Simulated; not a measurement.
Computed with an electronic-structure code, DFT PBE, scalar-relativistic, plane waves, PAW. All cells share a 420 eV cutoff and Γ-centred k meshes spaced at most about 0.3 Å⁻¹ (2π included). No spin polarisation.

These are static total energies at zero pressure.

Two relaxed structures of Sc2AlN3:

A.

```
Sc Al N
1.0
     3.10213    0.00000    0.00000
    -1.55107    2.68652    0.00000
     0.00000    0.00000    7.54431
Sc Al N
2 1 3
Direct
  0.33333 0.66667 0.32492
  0.66667 0.33333 0.67508
  0.00000 0.00000 0.00000
  0.33333 0.66667 0.84959
  0.66667 0.33333 0.15041
  0.00000 0.00000 0.50000
```

B.

```
Sc Al N
1.0
    -1.54114    2.22946    4.61338
     1.54114   -2.22946    4.61338
     1.54114    2.22946   -4.61338
Sc Al N
2 1 3
Direct
  0.16619 0.16619 0.00000
  0.83381 0.83381 0.00000
  0.50000 0.50000 0.00000
  0.00000 0.50000 0.50000
  0.65564 0.15564 0.50000
  0.34436 0.84436 0.50000
```

Problem. Which placement of the atoms is lower in energy, and by how much?

Solution. A is lower, by 36 meV/atom. The two share one framework of sites and differ in which element sits where. A has Sc and Al ordered on rock salt sites, space group P-3m1 (No. 164), 10.5 Å³/atom and a gap of 0.42 eV on its mesh; B has Sc and Al ordered on rock salt sites, space group Immm (No. 71), 10.6 Å³/atom and a gap of 0.53 eV. Counting N atoms around Al and Sc (those within 1.25 times the shortest such distance or 1.15 times the sum of covalent radii), A and B both have Sc 6, Al 6. In A, Sc is surrounded by 6 N at 2.22–2.23 Å, 3 Al at 3.04 Å and 9 Sc at 3.10–3.19 Å; Al has 6 N at 2.12 Å and 6 Sc at 3.04 Å; around N on a site of symmetry 3m lie 3 Al at 2.12 Å and 3 Sc at 2.22 Å; 1 more site not described. In B, Sc has 6 N at 2.17–2.25 Å, 7 Sc at 3.07–3.12 Å and 5 Al at 3.08–3.11 Å; Al is surrounded by 6 N at 2.11–2.23 Å, 10 Sc at 3.08–3.11 Å and 2 Al at 3.08 Å; around N on a site of symmetry mmm lie 4 Sc at 2.17 Å and 2 Al at 2.23 Å; 1 more site not described. Both come from invented guesses. Shaken at random and relaxed again, A came back. Shaken at random and relaxed again, B came back.

Kohn–Sham gaps at this level usually fall short of measured ones.
